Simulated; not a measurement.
input.yaml

```yaml
crystal:
  lattice:
    - [3.3451586128, 0.0, 0.0]
    - [-1.6725793064, 2.840188567, 0.0]
    - [0.0, 0.0, 32.0]
  atoms:
    - { symbol: B, position: [0.3333333333, 0.6666666667, 0.5097201516] }
    - { symbol: P, position: [0.6666666667, 0.3333333333, 0.4901146376] }
    - { symbol: F, position: [0.3333333333, 0.6666666667, 0.5530264581] }
    - { symbol: F, position: [0.6666666667, 0.3333333333, 0.4399512527] }
  periodic: [true, true, false]
basis:
  ecutwfc: 420
kpoints:
  mp_grid: { grid: [9, 9, 1] }
  band_path:
    path:
      - [0, 0, 0]
      - [0.5, 0, 0]
      - [0.333333333333, 0.333333333333, 0]
      - [0, 0, 0]
    npoints: 8
hamiltonian:
  xc: pbe
  dispersion: d3bj
scf:
  occupations: { method: gaussian, width: 0.02 }
output:
  forces: true
  stress: true
  eigenvalues: true
relax:
  adjacent_minimum: "off"
  f_tol: 0.01
  max_steps: 40
```

It can be run as
```bash
dft run input.yaml --threads 1 --pin off --backend cpu --events-out ev --progress --plain --runs-dir out  # memory cap (--max-ram) not shown
```

These are results of DFT PBE+D3(BJ), scalar-relativistic, plane waves, PAW, not measurements.

Abridged output (final results; tables in files aren't shown):

```
SCF converged after 5 iterations
Free energy (F): -2529.621025 eV
Harris-Foulkes:  -2529.621025 eV  (|F-HF|=8.25e-9)
Internal energy: -2529.621025 eV  (E = F + TS)
E sigma→0 (E₀):  -2529.621025 eV
Fermi energy:    -6.251681 eV
--- Per-component energies (eV) ---
  E_band       = -354.867237
  E_kinetic    = 532.491477
  E_local      = -30346.620500  (includes V_loc(G=0)·N_el)
  E_nonlocal   = 191.032996
  E_hartree    = 14856.232747
  E_xc         = -252.293236
  E_vxc        = -302.188560  (∫ρ·V_xc dr)
  E_paw        = -1048.701205  (= ΣΔE_a)
  E_vpaw       = -142.051485  (= ΣTr[D̂ρ^β])
  E_aug_tail   = 0.004128  (compensation charges beyond the density's cutoff)
  E_ewald      = 13538.618810
  E_disp       = -0.386242  (pairwise vdW)
  E_smearing   =  0.000000  (= −TS)
--- Forces (eV/Å), atoms counted from 1 ---
  atom   1  B      0.00000000     0.00349662    -0.00039226
  atom   2  P      0.00000000    -0.00005755     0.00086643
  atom   3  F      0.00000000    -0.00196324     0.00039741
  atom   4  F      0.00000000    -0.00147961    -0.00083982
--- 2D stress c σ (N/m, compression-positive) ---
       -1.707008       0.000000       0.000000
        0.000000      -0.240738       0.000000
        0.000000       0.000000       0.000000
  P = ½ c Tr σ = -0.9739 N/m
--- Band table (eV; the first three rows and the last of 25) ---
  k-point 0: bands = ["-32.2742", "-30.9988", "-19.6343", "-14.8361", "-12.9098", "-12.3508", "-12.3198", "-11.3260", "-11.2847", "-6.8260", "-6.7105", "-5.7929", "-2.0816 (-2.0815°)", "-1.9274", "-1.1769"]
  k-point 1: bands = ["-32.2612", "-30.9851", "-19.4937", "-14.8175", "-12.9705", "-12.4681", "-12.3983", "-11.3814", "-11.3714", "-7.6057", "-7.1065", "-5.2968", "-2.1386 (-2.1386°)", "-1.4275", "-0.8250"]
  k-point 2: bands = ["-32.2281", "-30.9500", "-19.0849", "-14.7871", "-13.1782", "-12.8942", "-12.5216", "-11.5407", "-11.4815", "-8.9704", "-7.6197", "-4.6896", "-2.5008", "-0.0587", "0.0972"]
  k-point 24: bands = ["-32.1805", "-30.8989", "-18.2097", "-14.8935", "-13.6572", "-13.4324", "-12.9541", "-11.9360", "-11.4282", "-10.1441", "-8.9901", "-3.1496", "-0.4623", "0.2482", "1.3263"]
  ° read free of the cell's end (the report's vacuum.weakly_bound_levels)
--- Relaxed structure (4 steps of the walk, 4 accepted, 0 SCFs on fresh bases) ---
  F+E_penalty+E_count = -2529.62102485 eV   max|allowed force component| = 3.498e-3 eV/Å
  cell:  # Å, volume = 304.0282 Å³
    - [3.3451586128, 0.0, 0.0]
    - [-1.6725793064, 2.840188567, 0.0]
    - [0.0, 0.0, 32.0]
  atoms:
    - { symbol: B, position: [0.33333648, 0.66667297, 0.50966593] }
    - { symbol: P, position: [0.66785577, 0.33571155, 0.49019821] }
    - { symbol: F, position: [0.33186752, 0.66373505, 0.55292969] }
    - { symbol: F, position: [0.66694020, 0.33388040, 0.44001865] }
```

The relaxation met its thresholds.

Cost: the PBE+D3(BJ) relaxation behind this (4 atoms in its input) took 23 s (wall time) on one thread (processor not recorded). The program was a development build.
